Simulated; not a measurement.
Level of theory: DFT PBE, scalar-relativistic, plane waves, PAW. All cells share a 420 eV cutoff and Γ-centred k meshes spaced at most about 0.3 Å⁻¹ (about 0.25 or finer for metals, 2π included). No spin polarisation.

These are static total energies at zero pressure.

**Question.** Order these relaxed structures of BiSbS4 by energy, lowest first, with the energy over the lowest of them.
A.

```xyz
6
Lattice="0.0000 3.9262 3.9262 3.9262 0.0000 3.9262 3.9262 3.9262 0.0000" Properties=species:S:1:pos:R:3 pbc="T T T"
Sb    5.8893    5.8893    5.8893
Bi    0.0000    0.0000    0.0000
S     2.9486    2.9486    2.9486
S     2.9486    4.9039    4.9039
S     4.9039    4.9039    2.9486
S     4.9039    2.9486    4.9039
```

B.

```xyz
6
Lattice="6.7218 0.0000 0.0000 0.0000 3.8163 0.0000 -0.2494 0.0000 6.8110" Properties=species:S:1:pos:R:3 pbc="T T T"
Sb   -0.1247    1.9081    3.4055
Bi    0.0000    0.0000    0.0000
S     5.0641    0.0000    4.3326
S     1.4083    0.0000    2.4784
S     1.3286    1.9081    5.4476
S     5.1438    1.9081    1.3634
```

**Answer.** B (0 meV/atom), A (881 meV/atom). Forms: B P2/m; A F-43m. Counting S atoms around Bi and Sb (those within 1.25 times the shortest such distance or 1.15 times the sum of covalent radii, 1.27 where that leaves under three; the shortest distance is added where it exceeds 1.18 times the sum of covalent radii): B has Bi 6, Sb 6; A has Bi 12 from 3.3 Å, Sb 12 from 3.3 Å. Both come from invented guesses.

Weakly bound directions are ill-defined at this level, which has no dispersion term (P2/m), and this can change margins and order among such cells. These runs have no spin–orbit coupling, which can matter for Bi and Sb. Cells relaxed within their symmetry can be saddle points. Some types were kept out of the candidates beforehand, so the set may lack a known form.
